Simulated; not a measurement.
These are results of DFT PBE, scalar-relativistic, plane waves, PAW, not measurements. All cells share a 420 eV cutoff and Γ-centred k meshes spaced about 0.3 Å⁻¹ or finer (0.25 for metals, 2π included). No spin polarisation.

Structures of Sn₂Te, relaxed with PBE:

A. Space group I4_1/amd (No. 141), tetragonal, a = 6.148 Å, c = 9.808 Å. Sn is surrounded by 3 Te at 3.16–3.18 Å, 2 Sn at 3.23 Å, 1 Sn at 3.45 Å and 4 Sn at 3.93 Å; Te has 6 Sn at 3.16–3.18 Å.

B. Space group P4/nmm (No. 129), tetragonal, a = 4.486 Å, c = 9.216 Å. Sn on a site of symmetry 4mm is surrounded by 5 Te at 3.10–3.18 Å and 4 Sn at 3.73 Å; Sn on a site of symmetry -4m2 is surrounded by 4 Sn at 3.17 Å and 4 Sn at 3.73 Å; Te has 5 Sn at 3.10–3.18 Å.

C. Space group P-3m1 (No. 164), trigonal, a = 4.521 Å, c = 16.110 Å. Sn on its first site has 3 Sn at 2.98 Å and 3 Sn at 3.17 Å; Sn on its second site has 3 Sn at 3.17 Å and 3 Te at 3.19 Å; around Sn on its third site lie 6 Te at 3.20 Å and 12 Sn at 4.52 Å; Te on a site of symmetry 3m is surrounded by 6 Sn at 3.19–3.20 Å; 1 more site not described.

With PBE the energies per atom relative to A are: B +23 meV, C −72 meV.

Question: What do the differences become with r2SCAN (500 eV) at these PBE geometries?

Answer: The order stays C < A < B.

| cell | group | coarse PBE screen (meV/atom, to 10) | PBE, fine mesh (meV/atom) | r2SCAN at the PBE cell (meV/atom) | r2SCAN pressure (GPa) | gap PBE (eV) | gap r2SCAN (eV) |
| --- | --- | --- | --- | --- | --- | --- | --- |
| A | I4_1/amd | 0 | 0 | 0 | -0.8 | 0.00 | 0.00 |
| B | P4/nmm | -50 | 23 | 36 | -0.8 | 0.00 | 0.00 |
| C | P-3m1 | -110 | -72 | -103 | -1.0 | 0.00 | 0.00 |

Energies count from A, gaps are read on the mesh, and pressure is positive in compression.

The k mesh leaves some 4 meV/atom of noise in the energy of each metallic cell. Spin–orbit coupling, which can matter for Te, is left out. The zero gap of P-3m1 may come from the functional, which often closes small gaps, or the cell may be a true semimetal. With atoms moved at random, C (by 6 meV/atom) fell into a lower structure. A and B had no clear such test and can be saddle points.

Wall time of the runs, where recorded: r2SCAN single point (3 runs, 6 to 9 atoms), 26 to 46 s each on one thread; PBE cell relaxation (3 runs, 6 to 9 atoms), 1.9 to 5.2 min each on one thread; PBE phonon run, 19 min on 3 threads. They ran on Intel Xeon 6975P-C (Granite Rapids). Launch command of the longest: `dft run input.yaml --threads 3 --pin off --max-ram 7680MiB --backend cpu --events-out ev --progress --plain --runs-dir out`. The times give a sense of scale, and aren't a controlled comparison. The hosts were shared, and the program was a development build.
